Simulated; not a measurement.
## Two states of CrF3

```xyz
8
Lattice="0.0000 3.8106 3.8106 3.8106 0.0000 3.8106 3.8106 3.8106 0.0000" Properties=species:S:1:pos:R:3 pbc="T T T"
Cr    0.0000    0.0000    0.0000
Cr    3.8106    3.8106    3.8106
F     1.9053    3.8106    3.8106
F     5.7159    3.8106    3.8106
F     3.8106    1.9053    3.8106
F     3.8106    5.7159    3.8106
F     3.8106    3.8106    1.9053
F     3.8106    3.8106    5.7159
```

Method: PBE, with U_eff = 3.38 eV on Cr d (all-electron-ortho-atomic projectors); PAW, plane waves to 420 eV, 5×5×5 Γ-centred mesh, fermi-dirac occupations (width 0.0832 eV), atoms fixed.

State A: Cr1 up, Cr2 up (collinear spin). State B: Cr1 up, Cr2 down (collinear spin).

Problem. Compare the two self-consistent states.

Solution. State B is lower by 15.1 meV an atom at zero smearing.

| state | free energy (meV/atom) | largest moment in a small sphere (μB) | net moment (μB/cell) | gap on mesh (eV) | pressure (GPa) | largest force (eV/Å) |
| --- | --- | --- | --- | --- | --- | --- |
| A | 15.1 | 2.38 | 6.00 | 1.97 | 4.7 | 0.00 |
| B | 0.0 | 2.38 | 0.00 | 3.18 | 4.1 | 0.00 |

Origin: a known structure type with other elements, at an estimated volume, so it need not be a known compound. Caveats: an odd or shifted mesh can miss the band edges, so this level's true gap may be smaller.

Of two timed runs behind this (inputs of 8 atoms), the shorter took 49 s of wall time and the longer 62 s, on one thread (processor not recorded). The program was a development build.
